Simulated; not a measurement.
Method: DFT PBE, scalar-relativistic, plane waves, PAW. All cells share a 420 eV cutoff and Γ-centred k meshes spaced at most about 0.3 Å⁻¹ (2π included). No spin polarisation.

These are static total energies at zero pressure.

Compare these two cells of ZnCdTeS₄, each relaxed at this level.

A.

```xyz
14
Lattice="-3.7614 3.8549 5.5894 3.7614 -3.8549 5.5894 3.7614 3.8549 -5.5894" Properties=species:S:1:pos:R:3 pbc="T T T"
Zn    1.8807   -1.9274    2.7947
Zn    1.8807    1.9274   -2.7947
Cd    3.7614    1.9274    1.6733
Cd    0.0000    1.9274    3.9161
Te    0.0000    0.0000    0.0000
Te    0.0000    3.8549    0.0000
S     0.0000    4.1230    2.6745
S     3.7614   -0.2682    2.9149
S     3.7614    3.5867   -2.9149
S     0.0000    0.2682    8.5043
S     1.8721    5.7823    0.1358
S     1.8892    1.9274    5.7252
S     1.8892   -1.9274    5.4536
S     1.8721    1.9274   -0.1358
```

B.

```xyz
7
Lattice="6.4571 0.0000 0.0000 0.0000 3.8484 0.0000 -0.9515 0.0000 6.6557" Properties=species:S:1:pos:R:3 pbc="T T T"
Zn    0.0000    0.0000    0.0000
Cd   -0.4758    0.0000    3.3279
Te    3.2285    1.9242    0.0000
S     3.5948    0.0000    5.2943
S     0.1546    1.9242    5.0273
S     5.3510    1.9242    1.6284
S     1.9108    0.0000    1.3614
```

Task: Which would you expect to be lower, and how large is the difference?

Result: A is lower, by 57 meV/atom. A has space group Imma (No. 74), 23.2 Å³/atom and a gap of 0.82 eV on its mesh; B has space group P2/m (No. 10), 23.6 Å³/atom and a gap of 0.64 eV. Counting S atoms around Cd, Te and Zn (those within 1.25 times the shortest such distance or 1.15 times the sum of covalent radii, 1.27 where that leaves under three; a plus sign parts nearer from farther groups), A has Zn 6, Cd 4, Te 6 and B has Zn 2+4, Cd 4+2, Te 6. In A, Zn is surrounded by 6 S at 2.51–2.66 Å; Cd has 4 S at 2.52–2.62 Å; Te has 6 S at 2.69 Å; S on its first site is surrounded by 2 Zn at 2.51 Å, 1 Cd at 2.52 Å and 1 Te at 2.69 Å; 1 more site not described. In B, Zn has 2 S at 2.35 Å and 4 S at 2.75 Å; Cd has 4 S at 2.64 Å and 2 S at 3.09 Å; Te has 6 S at 2.68–2.70 Å; S on its first site is surrounded by 1 Zn at 2.35 Å, 2 Te at 2.70 Å and 1 Cd at 3.09 Å; 1 more site not described. Both come from invented guesses.

Spin–orbit coupling, which can matter for Te, is left out. Kohn–Sham gaps at this level usually fall short of measured ones. The missing spin–orbit coupling can work the other way here. Cells relaxed within their symmetry can be saddle points.
